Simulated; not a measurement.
# NaScSe2 (NaFeO2 type): other levels of theory at one geometry

Task: rerun one cell of NaScSe2 (NaFeO2 type) with changes to the functional and spin–orbit coupling, and weigh what each level gives against its time.

Program: an electronic-structure code. Level of theory: DFT at several levels, plane waves, PAW. These are calculated values, not measurements.

3 further runs of the same task are left out: 3 that didn't finish.

## 1. The system as given

The structure is trigonal, space group R-3m (No. 166). The conventional cell has a = 3.941 Å, b = 3.941 Å, c = 20.885 Å, α = 90.00°, β = 90.00°, γ = 120.00°. Around Na (site symmetry -3m) lie 6 Se at 3.01 Å. Around Sc (site symmetry -3m) lie 6 Se at 2.73 Å. Se (site symmetry 3m) is surrounded by 3 Sc at 2.73 Å and 3 Na at 3.01 Å.

Structure file:

```xyz
4
Lattice="1.9703 1.1376 6.9617 -1.9703 1.1376 6.9617 0.0000 -2.2752 6.9617" Properties=species:S:1:pos:R:3 pbc="T T T"
Na    0.0000    0.0000   10.4426
Sc    0.0000    0.0000    0.0000
Se    0.0000    0.0000    5.4446
Se    0.0000    0.0000   15.4405
```

An earlier run at PBE left this cell at 23.406 Å³/atom and 0.00 GPa (10×10×10 mesh), gap on the mesh 1.29 eV.

Levels to run: PBE+SOC; r²SCAN; PBEsol; LDA; HSE06. Hardware: 2 threads of Arm Neoverse V2, shared host.

## 2. PBE+SOC

input.yaml reads:

```yaml
crystal:
  lattice:
    - [1.9703425531, 1.1375778034, 6.9617117481]
    - [-1.9703425531, 1.1375778034, 6.9617117481]
    - [0.0, -2.2751556069, 6.9617117481]
  atoms:
    - { symbol: Na, position: [0.5, 0.5, 0.5] }
    - { symbol: Sc, position: [0.0, 0.0, 0.0] }
    - { symbol: Se, position: [0.2606927287, 0.2606927287, 0.2606927287] }
    - { symbol: Se, position: [0.7393072713, 0.7393072713, 0.7393072713] }
basis:
  ecutwfc: 420
  ecutrho_ratio: 4
kpoints:
  mp_grid: { grid: [10, 10, 10] }
hamiltonian:
  xc: pbe
scf:
  occupations: { method: gaussian, width: 0.05 }
output:
  forces: true
  stress: true
  eigenvalues: true
  populations: true
  dos: { projected: true, de: 0.02 }
  write_density: true
  write_potential: true
  elf: true
  volumetric_format: npy
magnetization:
  noncollinear: true
  spin_orbit: true
```

Run with:

```
$ dft run input.yaml --threads 2 --pin off --max-ram 2662MiB --backend cpu --events-out ev --progress --plain --runs-dir out
```

The runs that follow: r²SCAN; PBEsol; LDA; HSE06.

**Question.** What will these runs give? Wanted: for each run, gap less HSE06's; pressure.

As calculated:

| level | mesh | gap on the mesh (eV) | gap less HSE06's (eV) | pressure (GPa) | time |
| --- | --- | --- | --- | --- | --- |
| PBE | 10×10×10 | 1.29 | -0.94 | 0.0 | 52 s* |
| LDA | 10×10×10 | 1.17 | -1.06 | -4.3 | 9.5 s |
| PBEsol | 10×10×10 | 1.23 | -1.00 | -2.2 | 9.8 s |
| PBE+SOC | 10×10×10 | 1.15 | -1.08 | 0.0 | 93 s* |
| r²SCAN | 10×10×10 | 1.67 | -0.56 | -0.9 | 29 s |
| HSE06 | 6×6×6 | 2.23 | 0 | -0.9 | 2.3 min |

Times are on 2 threads of Arm Neoverse V2, shared host. * Includes bands or densities of states.

The pressure runs from -4.3 GPa (LDA) to 0.0 GPa (PBE+SOC); a negative pressure means that level wants a smaller cell, a positive one a larger cell. The gap is widest with HSE06 (2.23 eV) and narrowest with PBE+SOC (1.15 eV). Spin–orbit coupling alone moves the gap by -0.14 eV. Taking HSE06 as the top rung, r²SCAN comes nearest in gap (-0.56 eV) at 57 s of CPU time against 4.4 min; the meshes differ, and the hybrid has no spin–orbit coupling. Total energies of different levels have different zeros and can't be compared.
